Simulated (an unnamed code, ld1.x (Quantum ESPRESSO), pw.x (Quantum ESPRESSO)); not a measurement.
## W: does the ultrasoft potential hold in the solid?

- Element: tungsten
- Generator: ld1.x (Quantum ESPRESSO) 7.5
- Type: ultrasoft
- Functional: PBE
- Relativity: scalar-relativistic
- Frozen core: [Xe] 4f14
- Valence charge: 6
- Reference configuration: 5d4 6s1.5 6p0 (charge +0.5)
- Partial waves: 6s (bound): rcut 2.60, rcutus 3.00 bohr; 6s channel at 0.05 Ry: rcut 2.60, rcutus 3.00 bohr; 6p (bound, empty): rcut 2.75, rcutus 3.50 bohr; 6p channel at 4.15 Ry: rcut 2.75, rcutus 3.50 bohr; 5d (bound): rcut 2.40, rcutus 2.75 bohr; 5d channel at 3.3 Ry: rcut 2.40, rcutus 2.75 bohr
- Local potential: all-electron potential smoothed inside 2.75 bohr (lloc = -2)
- Core correction: Bessel-smoothed model core, default radius (core density twice the valence density)
- Augmentation charge: PSQ, inside the norm-conserving radii

Atomic tests: cutoffs needed: 12 Ry and 18 Ry (the cutoffs (Ry, on a coarse ladder) from which the occupation-weighted sum of valence levels, in a spherical-Bessel basis at the reference potential, stays within 10 and 1 mRy of its value at 400 Ry); ghost test: no extra level below or beside the all-electron valence levels (s, p, d, f tested) (spherical-Bessel basis up to 400 Ry, 20 bohr box); largest excitation error: -53 meV (all-electron minus pseudo) for 5d3 6s2 6p0, out of 7 test configurations.

Crystal test: fcc W in pw.x 7.5, no spin, 14³ k-points, Fermi–Dirac smearing 0.01 Ry, cutoffs 40/320 Ry. The reference is all-electron LAPW (unnamed code) with the same functional, mesh and smearing; V0 and B0 come from Birch–Murnaghan fits to the pressures at five volumes. Errors are pseudo minus all-electron; Δ is the rms difference of the E(V) curves that follow from these fits, minima aligned, over ±6 % about the mean V0. Mesh and smearing are coarse, so the numbers serve the comparison and aren't converged zero-temperature values; the lattice is a test structure that the element need not adopt.

| V (Å³/atom) | P all-electron (GPa) | P pseudo (GPa) |
| --- | --- | --- |
| 15.654 | 15.90 | 26.19 |
| 16.066 | 7.42 | 17.12 |
| 16.478 | -0.06 | 9.08 |
| 16.890 | -6.66 | 1.92 |
| 17.302 | -12.47 | -4.37 |

All-electron: a0 = 4.039 Å (V0 = 16.47 Å³/atom), B0 = 280.9 GPa.

Pseudopotential: mean pressure error (GPa): +9.16; a0 (Å): 4.083; a0 error (%): +1.07; B0 error (%): -4.8; Δ (meV/atom): 32.1. The largest radius (3.50 bohr) exceeds half the bond length (2.70 bohr), so the spheres overlap, which is one possible source of error among others. This is a poor potential for the solid.

Q: At the middle volume, how do free energy and pressure move when the wave cutoff is lowered (ecutrho held at 320 Ry)?

A:

| cutoff (Ry) | shift of F (meV/atom) | shift of P (GPa) |
| --- | --- | --- |
| 18 | +15.7 | -0.16 |
| 24 | +3.7 | -0.17 |
| 32 | +1.7 | -0.05 |

The run at the middle volume (104 k-points, 10 iterations) took about 9.9 s on one core of a shared host (Neoverse-V1, 32 threads, 247 GiB, load 14).
